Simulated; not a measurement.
Method: DFT PBE, scalar-relativistic, plane waves, PAW. Settings: cutoff 420 eV, Γ-centred meshes spaced at most about 0.3 Å⁻¹, and about 0.25 Å⁻¹ or finer for metals (2π included), Gaussian smearing. No spin polarisation.

These are static total energies at zero pressure.

Question: Which of these relaxed structures of Al₃SiPd₂ is the lowest in energy?
A.

Space group P4mm (No. 99). a = 3.712 Å, b = 3.712 Å, c = 6.933 Å, α = 90.00°, β = 90.00°, γ = 90.00°
| atom | site | symmetry | x | y | z |
| --- | --- | --- | --- | --- | --- |
| Al | 2c | 2mm. | 0.5000 | 0.0000 | 0.9999 |
| Al | 1b | 4mm | 0.5000 | 0.5000 | 0.3764 |
| Si | 1a | 4mm | 0.0000 | 0.0000 | 0.6213 |
| Pd | 1b | 4mm | 0.5000 | 0.5000 | 0.7457 |
| Pd | 1a | 4mm | 0.0000 | 0.0000 | 0.2568 |

B.

Space group P4/mmm (No. 123). a = 4.923 Å, b = 4.923 Å, c = 5.171 Å, α = 90.00°, β = 90.00°, γ = 90.00°
```tsv
atom	site	symmetry	x	y	z
Al	2e	mmm.	0.0000	0.5000	0.5000
Al	1a	4/mmm	0.0000	0.0000	0.0000
Si	1b	4/mmm	0.0000	0.0000	0.5000
Pd	1d	4/mmm	0.5000	0.5000	0.5000
Pd	1c	4/mmm	0.5000	0.5000	0.0000
```

C.

Space group Cmmm (No. 65). a = 5.407 Å, b = 8.745 Å, c = 4.320 Å, α = 90.00°, β = 90.00°, γ = 90.00°
```
atom  site  symmetry       x       y       z
  Al    4i       m2m  0.5000  0.8133  0.0000
  Al    2c       mmm  0.5000  0.0000  0.5000
  Si    2a       mmm  0.0000  0.0000  0.0000
  Pd    4f     ..2/m  0.2500  0.7500  0.5000
```

Answer: A. The next of these, C, lies 206 meV/atom higher. Counting Al or Pd atoms around Si (for each partner element, those within 1.25 times its shortest distance or 1.15 times the sum of covalent radii, where it is the nearest in units of that sum or under 1.3; a plus sign parts groups by distance over the sum of covalent radii; the shortest distance is added where it exceeds 1.18 times the sum of covalent radii): A has Si 5; C has Si 2+4 from 2.7 Å; B has Si 6. All come from invented guesses.

Cells relaxed within their symmetry can be saddle points. Some candidate types were left out of the draw beforehand, so a known form may be missing.
